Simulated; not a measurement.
rocksalt-structured TmS

The computed numbers are results of PBE, scalar-relativistic (collinear spin) in a plane-wave PAW code at 420 eV, Γ-centred 10×10×10 mesh, 0.05 eV Gaussian smearing. The datasets are the program's generated set soft_2.

```xyz
2
Lattice="0.0000 2.7869 2.7869 2.7869 0.0000 2.7869 2.7869 2.7869 0.0000" Properties=species:S:1:pos:R:3 pbc="T T T"
Tm    2.7869    2.7869    2.7869
S     0.0000    0.0000    0.0000
```

The cell was built from a prototype; rock salt is the usual structure of such lanthanide and actinide compounds.

Magnetic state: ferromagnetic, site spin moments Tm 1.23 μB.

Cell and atoms are those of this level's equilibrium.

Path: Γ–X–U | K–Γ–L–W–X, with Γ = (0.000, 0.000, 0.000), X = (0.500, 0.000, 0.500), U = (0.625, 0.250, 0.625), K = (0.375, 0.375, 0.750), L = (0.500, 0.500, 0.500), W = (0.500, 0.250, 0.750) in reciprocal vectors of the calculation's cell.

Is it a metal or an insulator, and if it has a gap, where are the band edges on this path?

A metal: bands cross the Fermi level.

Bands as a text map, energy in eV from the Fermi level (dashes), each leg drawn with the same width, + spin up, o spin down, # both:
```
  4.86 |             #++o                ##+       #    
  4.57 |    #       # ##+   #      ######+  #      #    
  4.29 |  #        #  ### # #         #o            #   
  4.00 |          #  #  ## o       # # +#    #    #  #  
  3.71 |      #### ##    + +             #    #       ##
  3.43 |   # #    #      o#       #       #    #####o   
  3.14 |    ###o##       +#  #      #            +  +##o
  2.86 | # ##  +         # ###   ##   ####o#           +
  2.57 |  #               #o       # o    +##   #       
  2.29 |####               +# ###    +      +###        
  2.00 |  #                ###   ## #           #       
  1.71 | #                  ##   o #                    
  1.43 |#+              #    ######              #      
  1.14 |+#                     +                        
  0.86 |  o           ##                          #     
  0.57 |  +o         #                                  
  0.29 |oo +oooooooooooo      ooo            oooooo#oooo
  0.00 |oooooooooooo#ooooooooooooooooooooooooooooooooooo
 -0.29 |   o+ooooo##ooooooooo      ooooooooooooooooo#ooo
 -0.57 |ooooo#ooo#ooooooooooooooooooooooooooooooooooo#oo
 -0.86 |+++++#######+       +++++++                 ####
 -1.14 |++++++++++++++++++++++++++++++++++++++++++++++++
 -1.43 |                                                
 -1.71 |                                                
 -2.00 |      ++++++++++++                 +++++++++++++
 -2.29 |++++++            +++++++++++++++++             
 -2.57 |                                                
 -2.86 |o                      o                        
        Γ      X      UK       Γ       L       W       X
```

Formal charges Tm²⁺, S²⁻ leave Tm²⁺ with an open 4f¹³ shell. Nothing in this functional splits the part-filled shell enough, so f states lie at the Fermi level.

Without a U the open 4f shell is pinned at the Fermi level, an artefact: in the real crystal it splits into occupied and empty levels away from it, and its large orbital moment is missing here. Scalar-relativistic only: spin–orbit splittings of the heavy atoms' levels are missing. The run wasn't fully tested for a lower electronic state. Site moments are of spin, integrated over atomic spheres. The moments were started parallel, and the real magnetic order may be another.

The open shells may stand above their lowest state, and forces and pressures are less sure for it.

Time and hardware: the run behind this (2 atoms in its input, 3 SCF iterations) took 15 s of wall time on 2 threads of Arm Neoverse V1, with a peak memory of 0.42 GiB. The command was `dft run input.yaml --threads 2 --pin off --max-ram 2662MiB --backend cpu --events-out ev --progress --plain --runs-dir out`. The host was shared, so the time is rough. The program was a development build.
